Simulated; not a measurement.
Cr, omega (AlB2-type): geometry optimisation

The calculation used DFT, r2SCAN, plane waves (500 eV) with PAW, scalar-relativistic. (PAW data from PBE, frozen cores regenerated.)

k-point mesh 9×9×13, Fermi-Dirac smearing 0.1 eV, no spin polarisation. Cell and atoms relax.

Starting structure:

```yaml
crystal:
  lattice:
    - [4.0770582338, 0.0, 0.0]
    - [-2.0385291169, 3.5308360031, 0.0]
    - [0.0, 0.0, 2.4992366973]
  atoms:
    - { symbol: Cr, position: [0.0, 0.0, 0.0] }
    - { symbol: Cr, position: [0.3333333333, 0.6666666667, 0.5] }
    - { symbol: Cr, position: [0.6666666667, 0.3333333333, 0.5] }
hamiltonian:
  xc: r2scan
  pseudopotentials:
    kind: paw
    paw:
      Cr: "pseudopotentials/Cr.paw"
basis:
  ecutwfc: 500
  fft_grid_basis: typed
kpoints:
  mp_grid: { grid: [9, 9, 13], shift: [0, 0, 0] }
magnetization:
  spin_polarized: false
scf:
  occupations: { method: fermi_dirac, width: 0.1 }
relax:
  max_steps: 60
  f_tol: 0.01
  cell: {}
```

**Question.** What cell does the relaxation end in?

**Answer.** P6/mmm with a = 4.206 Å, c = 2.269 Å (c/a = 0.540); 11.59 Å³ per atom against 11.99 at the start (-3.4 %).

**Question.** How much energy does the relaxation gain?

**Answer.** 145.2 meV per atom.

Path of the relaxation (the plane waves are chosen anew near the end, which can shift the energy a little):

```csv
step,E − E(final) (meV/atom),V (Å³/atom),P (GPa),max force (eV/Å)
0,145.20,11.993,-6.36,0.000
1,40.43,11.661,-1.23,0.000
2,3.42,11.690,-2.04,0.000
3,0.76,11.477,2.46,0.000
4,-0.01,11.582,0.11,0.000
5,-0.01,11.587,0.00,0.000
6,0.00,11.587,0.00,0.000
```

Spin polarisation is off here; a magnetic state may lie lower.

The r2SCAN relaxation behind this (3 atoms in its input) took 86 s of wall time on one thread of Intel Xeon Platinum 8259CL (Skylake/Cascade Lake). The command was `dft run input.yaml --threads 1 --pin off --max-ram 3584MiB --backend cpu --events-out ev --progress --plain --runs-dir out`. The host was shared, and the program was a development build.
